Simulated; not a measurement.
An input:

```yaml
crystal:
  lattice:
    - [-1.714860476, 1.714860476, 1.714860476]
    - [1.714860476, -1.714860476, 1.714860476]
    - [1.714860476, 1.714860476, -1.714860476]
  atoms:
    - { symbol: Li, position: [0.0, 0.0, 0.0] }
hamiltonian:
  xc: pbesol
  pseudopotentials:
    kind: paw
    paw:
      Li: "pseudopotentials/Li.paw"
basis:
  ecutwfc: 420
  fft_grid_basis: typed
kpoints:
  mp_grid: { grid: [21, 21, 21], shift: [0, 0, 0] }
magnetization:
  spin_polarized: false
scf:
  occupations: { method: fermi_dirac, width: 0.1 }
```

and its output:

```
Warning: the record states the generating functional pbe (its physics header spells it `PBE`), which answers neither for hamiltonian.xc's functional nor for the pbesol family's — results may be inconsistent (PPs are generated against a specific XC)
Engine: dft, x86_64-unknown-linux-gnu
Pseudopotentials: kind: paw
Pseudopotential: Li, paw, valence charge 3, recommended cutoff 420 eV (normal) 
Functional definition: PBEsol
  exchange = pbesol_x
  correlation = pbesol_c
Crystal: 1 atoms, lattice volume = 20.172 Å³
Basis set: ecut = 420 eV, 381 PW (Γ)
Bands: 6, of which v1, the nominal top of the filled ones, is band 2 counted from 1 (1 counted from 0)
Symmetry: 48 space group operations
Space group: Im-3m (ITA 229), of the structure as read, at distance tolerance 2.7e-5 Å
k-points: 286 of 9261
Non-local potential: Li, projectors of the file, l = 0: 3, l = 1: 2, l = 2: 1
PAW form: soft (Blöchl's): semilocal exchange-correlation on the pseudo side does not see the compensation charge
PAW one-centre angular grid: Li, 110 points (default); XC on 64 Gauss nodes
Initial density: superposition of atomic densities (neutral atoms: chi_scale 0, normalization atom), corrected by the library's trained network
Initial wavefunctions: pseudopotential atomic-orbital guess
Functional: x = pbesol(κ = 0.804, μ = 0.12345679012345678), c = pbesol(β = 0.046)
SCF iter   1: F=—  HF=-203.006077 eV  |F-HF|=—  |Δ(HF+E_count)|=         —  Δρ=1.44e-3  dr2=1.31e-4  ethr=1.77e-3  ⟨swp⟩=4.0  Hψ=13299  notcnv=0
SCF iter   2: F=—  HF=-203.005587 eV  |F-HF|=—  |Δ(HF+E_count)|=   4.90e-4  Δρ=5.55e-4  dr2=1.86e-5  ethr=4.36e-6  ⟨swp⟩=2.2  Hψ=4348  notcnv=0
SCF iter   3: F=—  HF=-203.005502 eV  |F-HF|=—  |Δ(HF+E_count)|=   8.49e-5  Δρ=1.91e-5  dr2=3.88e-8  ethr=6.21e-7  ⟨swp⟩=2.0  Hψ=2141  notcnv=0  defer=2
iter 4 did not close the SCF: its close was put off for the readings that it lacked (scf_convergence_deferred on its scf_iter line)
SCF iter   4: F=-203.005502 eV  HF=-203.005502 eV  |F-HF|=5.88e-10  |Δ(HF+E_count)|=   2.14e-8  Δρ=1.61e-6  dr2=2.88e-10  ethr=1.29e-9  ⟨swp⟩=2.0  Hψ=2130  notcnv=0  defer=2
iter 5 did not close the SCF: its close was put off for the readings that it lacked (scf_convergence_deferred on its scf_iter line)
SCF iter   5: F=-203.005502 eV  HF=-203.005502 eV  |F-HF|=5.68e-14  |Δ(HF+E_count)|=  6.30e-10  Δρ=2.50e-8  dr2=3.63e-14  ethr=9.61e-12  ⟨swp⟩=2.5  Hψ=2125  notcnv=0  defer=2
SCF iter   6: F=-203.005502 eV  HF=-203.005502 eV  |F-HF|=8.53e-14  |Δ(HF+E_count)|=  8.53e-14  Δρ=9.07e-10  dr2=5.27e-17  ethr=1.00e-12  ⟨swp⟩=1.0  Hψ=4260  notcnv=0
SCF 1 converged in 6 iterations: F = -203.005502 eV  dr2 = 5.27e-17
SCF converged after 6 iterations
Free energy (F): -203.005502 eV
Harris-Foulkes:  -203.005502 eV  (|F-HF|=8.53e-14)
Internal energy: -202.989458 eV  (E = F + TS)
E sigma→0 (E₀):  -202.997480 eV
Entropy (-TS):   -0.016044 eV (-16.044 meV/atom)
Fermi energy:    1.045663 eV
--- Per-component energies (eV) ---
  E_band       = -90.088658
  E_kinetic    = 21.192504
  E_local      = -131.822145  (includes V_loc(G=0)·N_el)
  E_nonlocal   = -33.194816
  E_hartree    = 39.079488
  E_xc         = -9.897823
  E_vxc        = -12.815049  (∫ρ·V_xc dr)
  E_paw        = -19.589909  (= ΣΔE_a)
  E_vpaw       = -11.608137  (= ΣTr[D̂ρ^β])
  E_aug_tail   = 0.000007  (compensation charges beyond the density's cutoff)
  E_ewald      = -68.756766
  E_smearing   = -0.016044  (= −TS)
  E_closure    = -0.000000  (closes the sum)
  Σ components = -203.005502   (vs F -203.005502, Δ=0.00e0)
```

Time and hardware: the run behind this took 2.1 s (wall time) on one thread (processor not recorded). The program was a development build.
